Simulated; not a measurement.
**SnAuBr₃ in 5 trial structures**

SnAuBr₃ was placed in 5 structures, borrowed from other compounds or built from prototypes, and relaxed with PBEsol and then r2SCAN+rVV10, symmetry kept. Energies are static, from a final single point; gaps are the least over its mesh and special points. Computed values alone, no measurements; non-magnetic cells, some hypothetical.

```tsv
start	ends in	volume (Å³/atom)	energy, r2SCAN+rVV10 (meV/atom)	gap, r2SCAN+rVV10 (eV)	shaken (PBEsol)
KZnF3 type (No. 221)	Pm-3m	29.26	401	metal	falls 264 meV
NaNbO3 type (No. 148)	R-3	30.41	0	1.85	not tested
NaNbO3 type (No. 161)	R-3c	31.55	31	1.38	not tested
SrTiO3 type (No. 140)	I4/mcm	30.56	233	metal	not tested
KVCl3 type (No. 194)	P6_3/mmc	27.54	204	0.44	not tested
```
Energies count from the lowest cell; the last column tells what a randomly displaced small cell does when relaxed without symmetry, which tests only the distortions that fit it.

Of the symmetric cells the lowest is the one started from NaNbO3 type (No. 148), which ends in R-3 (No. 148), 31 meV an atom below the next (NaNbO3 type (No. 161)). PBEsol's relaxations put the cell from NaNbO3 type (No. 161) lowest instead. Other structures, not tried here, could lie lower.

The cells shaken are PBEsol's, whose volumes can differ from those tabled by ten per cent. The falls are PBEsol's, in meV an atom on the shaken cell's own mesh; a cell that falls isn't a minimum, and its place in the table may change once it distorts.

The cells in order of energy (the first three):
- NaNbO3 type (No. 148): R-3, 30.41 Å³ an atom. Around Sn lie 6 Br at 2.93–3.04 Å; around Au lie 3 Br at 2.59 Å; around Br lie 1 Au at 2.59 Å and 2 Sn at 2.93–3.04 Å.
- NaNbO3 type (No. 161): R-3c, 31.55 Å³ an atom. Sn has 6 Br at 2.95 Å; Au has 3 Br at 2.56 Å; Br has 1 Au at 2.56 Å and 2 Sn at 2.95 Å.
- KVCl3 type (No. 194): P6_3/mmc, 27.54 Å³ an atom. Around Sn lie 6 Br at 3.21 Å; around Au lie 2 Au at 2.55 Å and 6 Br at 2.90 Å; around Br lie 2 Au at 2.90 Å and 2 Sn at 3.21 Å.

The lowest symmetric cell:
```yaml
crystal:
  lattice:
    - [3.70574, 2.13951, 6.39300]
    - [-3.70574, 2.13951, 6.39300]
    - [0.00000, -4.27902, 6.39300]
  atoms:
    - { symbol: Sn, position: [0.66393, 0.66393, 0.66393] }
    - { symbol: Sn, position: [0.33607, 0.33607, 0.33607] }
    - { symbol: Au, position: [0.92485, 0.92485, 0.92485] }
    - { symbol: Au, position: [0.07515, 0.07515, 0.07515] }
    - { symbol: Br, position: [0.07263, 0.75288, 0.44658] }
    - { symbol: Br, position: [0.75288, 0.44658, 0.07263] }
    - { symbol: Br, position: [0.44658, 0.07263, 0.75288] }
    - { symbol: Br, position: [0.92737, 0.24712, 0.55342] }
    - { symbol: Br, position: [0.24712, 0.55342, 0.92737] }
    - { symbol: Br, position: [0.55342, 0.92737, 0.24712] }
```

No spin-orbit coupling is included; it can move band edges with weight on the heavy atoms by tenths of an eV.

Wall-clock times with 5 to 10 atoms in the input: r2SCAN+rVV10 single point (5 runs), 26 to 51 s each; PBEsol relaxation (6 runs), 33 s to 14 min each; r2SCAN+rVV10 relaxation (5 runs), 86 s to 7.3 min each. They ran on 2 to 4 threads of various Arm Neoverse and Intel Xeon processors. Launch command of the longest: `dft run input.yaml --threads 2 --pin off --max-ram 2211MiB --backend cpu --events-out ev --progress --plain --runs-dir out`. This isn't a like-for-like benchmark. The hosts were shared with other jobs. The program was a development build.
